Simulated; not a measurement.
**Structure search for Si2C3**

Level of theory: DFT PBE, scalar-relativistic, plane waves, PAW. All cells share a 420 eV cutoff and Γ-centred k meshes spaced at most about 0.3 Å⁻¹ (about 0.25 or finer for metals, 2π included). No spin polarisation.

Energies over the elements count from the elements' standard structures at the same level, with no fitted energy shifts.

Temperature and zero-point effects are left out. Only the structures computed here compete, so a lower one can exist. For metals, differences of a few meV/atom aren't resolved. No dispersion correction is applied, so the spacing and binding between layers, chains or molecules are poorly described (P-3m1 at 12.8 Å³/atom, R-3m at 13.9 Å³/atom, P6_3/mmc, P-6m2 at 15.5 Å³/atom, I4/mmm at 12.2 Å³/atom and others), and this can change margins and order among such cells. Kohn–Sham gaps at this level usually fall short of measured ones. The reference form of C is held partly by dispersion forces, which this level lacks.

Invented guesses were relaxed alike, and ends that match in structure were merged. ΔE counts from the first row. Coordination counts C atoms around Si (those within 1.25 times the shortest such distance or 1.15 times the sum of covalent radii, 1.27 where that leaves under three; a plus sign parts nearer from farther groups; the shortest distance is added where it exceeds 1.18 times the sum of covalent radii; a slash parts the counts of unlike sites). The ends were matched against large subsets of the Crystallography Open Database and the Materials Project, so a missing match doesn't prove that a structure is unreported.

| # | reached from | type and space group | atoms | Å³/atom | coordination | ΔE (meV/atom) | gap on mesh (eV) | in databases |
| --- | --- | --- | --- | --- | --- | --- | --- | --- |
| 1 | a cell proposed by chemical analogy | R3m (No. 160) | 10 | 9.6 | Si 4 | 0 | 1.16 | no match |
| 2 | a cell proposed by chemical analogy | I-4m2 (No. 119) | 10 | 9.5 | Si 4 | 3 | 1.17 | no match |
| 3 | a cell proposed by chemical analogy | Pnnm (No. 58) | 10 | 11.0 | Si 3 | 435 | 0.00 | no match |
| 4 | Si and C ordered on fcc sites, changed on relaxing | R-3m (No. 166) | 5 | 8.7 | Si 6 | 437 | 0.00 | no match |
| 5 | Si and C ordered on hcp sites | P-6m2 (No. 187) | 10 | 9.3 | Si 2/2 from 2.9 Å/3 | 541 | 0.00 | no match |
| 6 | Si and C ordered on hcp sites | P-3m1 (No. 164) | 10 | 12.8 | Si 3 | 569 | 0.00 | no match |
| 7 | Si and C ordered on fcc sites | R-3m (No. 166) | 5 | 13.9 | Si 3 | 579 | 0.00 | no match |
| 8 | Si and C ordered on hcp sites | P6_3/mmc (No. 194) | 10 | 13.9 | Si 3 | 580 | 0.00 | no match |
| 9 | Si and C ordered on hcp sites | P-6m2 (No. 187) | 10 | 9.2 | Si 2/4/6 from 2.3 Å | 585 | 0.00 | no match |
| 10 | Mg2Sb3 type (P-3m1) | P-3m1 (No. 164) | 5 | 8.8 | Si 4 | 692 | 0.00 | no match |
| 11 | Co3Ge2 type (P-6m2) | P-6m2 (No. 187) | 5 | 15.5 | Si 3/6 | 925 | 0.00 | no match |
| 12 | Si/C ordered on a cell of Si | P6/mmm (No. 191) | 5 | 11.9 | Si 1 | 1011 | 0.00 | no match |
| 13 | Si and C ordered on fcc sites | I4/mmm (No. 139) | 5 | 12.2 | Si 4+4 | 1076 | 0.00 | no match |
| 14 | corundum type (R-3c) | corundum, R-3c (No. 167) | 10 | 9.5 | Si 3+3 | 1092 | 0.00 | no match |
| 15 | Mg3P2 type (Pn-3m) | Pn-3m (No. 224) | 10 | 9.7 | Si 6 | 1125 | 0.00 | no match |
| 16 | Bi2Se3 type (R-3m) | R-3m (No. 166) | 5 | 10.4 | Si 3+3 | 1250 | 0.00 | no match |
| 17 | random cell | I4/mmm (No. 139) | 5 | 15.2 | Si 6 | 1287 | 0.00 | no match |
| 18 | La3Si2 type (P4/mbm) | P4/mbm (No. 127) | 10 | 9.1 | Si 4 | 1786 | 0.00 | no match |
| 19 | random cell | P6/mmm (No. 191) | 5 | 10.4 | Si 6 from 2.3 Å | 2096 | 0.00 | no match |

The lowest: Space group R3m (No. 160), trigonal, a = 3.011 Å, c = 36.800 Å. Si on its first site is surrounded by 4 C at 1.87–1.88 Å; Si on its second site has 4 C at 1.86–1.88 Å; around Si on its third site lie 4 C at 1.86–1.89 Å; Si on its fourth site is surrounded by 4 C at 1.86–1.89 Å; C on its first site has 1 C at 1.54 Å and 3 C at 1.82 Å; 5 more sites not described. Its energy over the elements is +0.146 eV/atom. It can't be a ground state, since the elements alone are lower. An observed structure of this formula, if there is one, may be missing.

```yaml
crystal:
  lattice:
    - [1.50531, 0.86909, 12.26677]
    - [-1.50531, 0.86909, 12.26677]
    - [0.00000, -1.73819, 12.26677]
  atoms:
    - { symbol: Si, position: [0.60332, 0.60332, 0.60332] }
    - { symbol: Si, position: [0.20094, 0.20094, 0.20094] }
    - { symbol: Si, position: [0.39624, 0.39624, 0.39624] }
    - { symbol: Si, position: [0.79850, 0.79850, 0.79850] }
    - { symbol: C, position: [0.99694, 0.99694, 0.99694] }
    - { symbol: C, position: [0.95506, 0.95506, 0.95506] }
    - { symbol: C, position: [0.55214, 0.55214, 0.55214] }
    - { symbol: C, position: [0.74725, 0.74725, 0.74725] }
    - { symbol: C, position: [0.14972, 0.14972, 0.14972] }
    - { symbol: C, position: [0.34490, 0.34490, 0.34490] }
```

The second: Space group I-4m2 (No. 119), tetragonal, a = 2.984 Å, c = 21.441 Å. Si on its first site has 4 C at 1.86–1.87 Å; Si on its second site is surrounded by 4 C at 1.87 Å; C on a site of symmetry 2mm is surrounded by 4 Si at 1.86–1.87 Å; around C on a site of symmetry -4m2 lie 4 Si at 1.87 Å; 2 more sites not described. Counting C atoms around Si, the first and the second both have Si 4. The first holds C–C pairs (shortest 1.54 Å); the second holds C–C nets (shortest 1.73 Å). Shaken at random and relaxed again, row 12 came back. Shaken at random and relaxed again, row 8 came back. Cells without such a test can be saddle points.

```
Si C
1.0
    -1.49225    1.49225   10.72043
     1.49225   -1.49225   10.72043
     1.49225    1.49225  -10.72043
Si C
4 6
Cartesian
  0.0000 0.0000 12.7262
  0.0000 0.0000 4.2398
  0.0000 0.0000 8.7147
  0.0000 0.0000 17.2011
  1.4922 0.0000 3.1200
  1.4922 0.0000 7.6004
  0.0000 1.4922 5.3602
  0.0000 0.0000 0.0000
  0.0000 1.4922 9.8421
  0.0000 1.4922 0.8783
```

Some candidate types were left out of the draw beforehand, so a known form may be missing.
